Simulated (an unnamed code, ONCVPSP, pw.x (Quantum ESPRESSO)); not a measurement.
**rhenium: does the ONCV potential hold in the solid?**

- Element: rhenium (Re)
- Generator: ONCVPSP 4.0.1.1 (patched build)
- Type: optimised norm-conserving Vanderbilt (ONCV)
- Functional: LDA (Perdew-Wang 92)
- Relativity: scalar-relativistic
- Frozen core: [Kr] 4d10 4f14
- Valence charge: 15
- Reference configuration: 5s2 5p6 5d5 6s2
- Partial waves: 5s+6s: rc 1.95 bohr, ncon 4, nbas 9, qcut 7.3 1/bohr, 2 projectors; 5p: rc 1.95 bohr, ncon 3, nbas 6, qcut 8.6 1/bohr, 2 projectors, debl 1.7 Ha; 5d: rc 2.80 bohr, ncon 4, nbas 8, qcut 6.2 1/bohr, 2 projectors, debl 2.8 Ha
- Local potential: polynomial inside 1.55 bohr (lpopt 5, dvloc0 -1 Ha)
- Core correction: none

In the p channel the program set the typed energies aside and used -1.735, 0.250 Ha.

Atomic tests: cutoffs needed: 16 Ha and 20 Ha (the cutoffs (Ha) at which the residual kinetic energy of the hardest occupied pseudo-wave falls to 1 and 0.1 mHa per electron); ghost test: no bound ghost flagged; no localised positive-energy state flagged; largest excitation error: -205 meV (all-electron minus pseudo) for 5s2 5p5 5d5 6s2, out of 4 test configurations.

Crystal test: bcc Re in pw.x 7.5, no spin, 15³ k-points, Fermi–Dirac smearing 0.01 Ry, cutoffs 50/200 Ry. The lattice is a test structure that the element need not adopt, and mesh and smearing are coarse.

pw.x input:

```
&control
  calculation='scf', prefix='x', pseudo_dir='./', outdir='./tmp', tstress=.true., disk_io='none'
/
&system
  ibrav=0, nat=1, ntyp=1, ecutwfc=50, ecutrho=200, nbnd=15,
  occupations='smearing', smearing='fd', degauss=0.01
/
&electrons
  conv_thr=1e-09, mixing_beta=0.4, electron_maxstep=70
/
ATOMIC_SPECIES
Re 1.0 Re.UPF
CELL_PARAMETERS angstrom
  -1.53449686 1.53449686 1.53449686
  1.53449686 -1.53449686 1.53449686
  1.53449686 1.53449686 -1.53449686
ATOMIC_POSITIONS crystal
Re 0.0000 0.0000 0.0000
K_POINTS automatic
15 15 15 0 0 0
```

```bash
pw.x < Re.scf.in > Re.scf.out
```

Task: How does the run end?

Result: It converges; the pressure is -4.59 GPa against 0.92 GPa from all-electron LAPW. The largest radius (2.80 bohr) exceeds half the bond length (2.51 bohr), so the spheres overlap, which is one possible source of error among others. The log shows:

```
     number of electrons       =        15.00
     number of Kohn-Sham states=           15
     kinetic-energy cutoff     =      50.0000  Ry
     charge density cutoff     =     200.0000  Ry
     scf convergence threshold =      1.0E-09
     Exchange-correlation= SLA  PW   NOGX NOGC
     number of k points=   120  Fermi-Dirac smearing, width (Ry)=  0.0100
     iteration #  1     ecut=    50.00 Ry     beta= 0.40
     total energy              =    -159.65985256 Ry
     estimated scf accuracy    <       0.03518256 Ry
     iteration #  2     ecut=    50.00 Ry     beta= 0.40
     total energy              =    -159.66026036 Ry
     estimated scf accuracy    <       0.00513563 Ry
     iteration #  3     ecut=    50.00 Ry     beta= 0.40
     total energy              =    -159.66081951 Ry
     estimated scf accuracy    <       0.00031277 Ry
     iteration #  4     ecut=    50.00 Ry     beta= 0.40
     total energy              =    -159.66083559 Ry
     estimated scf accuracy    <       0.00000329 Ry
     iteration #  5     ecut=    50.00 Ry     beta= 0.40
     total energy              =    -159.66083657 Ry
     estimated scf accuracy    <       0.00000019 Ry
     iteration #  6     ecut=    50.00 Ry     beta= 0.40
     total energy              =    -159.66083658 Ry
     estimated scf accuracy    <          1.9E-09 Ry
     iteration #  7     ecut=    50.00 Ry     beta= 0.40
     the Fermi energy is    25.1962 ev
!    total energy              =    -159.66083658 Ry
     estimated scf accuracy    <          5.1E-10 Ry
     smearing contrib. (-TS)   =      -0.00498850 Ry
     The total energy is F=E-TS. E is the sum of the following terms:
     one-electron contribution =     -20.30650201 Ry
     hartree contribution      =      18.80430824 Ry
     xc contribution           =     -16.96572558 Ry
     ewald contribution        =    -141.18792873 Ry
     convergence has been achieved in   7 iterations
          total   stress  (Ry/bohr**3)                   (kbar)     P=      -45.93
     Message from routine punch:
     Nothing written, as per user request (disk_io='none')
```

One of the runs behind this, made with ONCVPSP, took 5.7 s (wall time) on one thread of Arm Neoverse N1. Launch command: `oncvpsp.x < Re.dat > Re.out`. The machine was shared with other jobs, which can slow a run.
